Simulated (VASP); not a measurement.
# N₂: screened Coulomb integrals of an active space by constrained RPA, by functional

N₂, molecule in box, 2 atoms in the cell.

| Functional | Screened Coulomb integral, mean over all pairs of target states (eV) | Bare Coulomb integral, mean over all pairs (eV) | Time (s) |
|---|---|---|---|
| PBE | 10.81 | 13.34 | 24 |
| LDA | 10.86 | 13.42 | 22 |
| r2SCAN | 11.16 | 13.52 | 110 |
| PBE0 | 10.69 | 12.72 | 58 |

Limits: rows 1, 2, 3: bands 6 and 7 have equal energies, and equal levels are mixed arbitrarily, so single integrals with them aren't fixed.

## Input of the first row

INCAR.step1:
```
ALGO     = Normal         # electronic algorithm
EDIFF    = 1E-7           # SCF threshold, eV
ENCUT    = 420            # plane-wave cutoff, eV
GGA      = PE             # functional
ISMEAR   = -1             # smearing method
LASPH    = True           # aspherical terms in the spheres
LCHARG   = False          # write CHGCAR
LWAVE    = True           # write WAVECAR
NELM     = 150            # most SCF steps
PREC     = Accurate       # precision mode
SIGMA    = 0.02           # smearing width, eV
```

INCAR.step2, as INCAR.step1 but for:
```
- NELM = 150
+ LOPTICS = True
+ NBANDS = 268
+ NELM = 40
+ NELMIN = 12
```

INCAR.step3:
```
ALGO     = CRPA           # electronic algorithm
ENCUT    = 420            # plane-wave cutoff, eV
ENCUTGW  = 80             # cutoff of the response function
GGA      = PE             # functional
ISMEAR   = -1             # smearing method
LASPH    = True           # aspherical terms in the spheres
LCHARG   = False          # write CHGCAR
LOCALIZED_BASIS= BLOCH        
LWAVE    = False          # write WAVECAR
NBANDS   = 272            # bands
NCRPA_BANDS= 5 6 7        
NTARGET_STATES= 5 6 7        
PREC     = Accurate       # precision mode
PRECFOCK = Fast         
SIGMA    = 0.02           # smearing width, eV
```

KPOINTS:
```
k-points
0
Gamma
  1 1 1
```

POSCAR:
```
N
1.0
    9.9300000000      0.0000000000      0.0000000000
    0.0000000000      9.3000000000      0.0000000000
    0.0000000000      0.0000000000      9.4800000000
N
2
Direct
    0.5468781500      0.4838387100      0.5252953600
    0.4531218500      0.5161612900      0.4747046400
```

Commands (each step's output is kept before the next begins):
```
cat potpaw_PBE.64/N_GW/POTCAR > POTCAR
cp INCAR.step1 INCAR
mpirun -np 8 vasp_std > vasp.out
cp INCAR.step2 INCAR
mpirun -np 8 vasp_std > vasp.out
cp INCAR.step3 INCAR
mpirun -np 8 vasp_std > vasp.out
```

Changes of the last row against the first:
```
(all steps)
+ LHFCALC = True
+ AEXX = 0.25
```

VASP 6.6.1 took 24 s on 8 cores (AMD EPYC 9R45 (Zen 5)), a shared host.
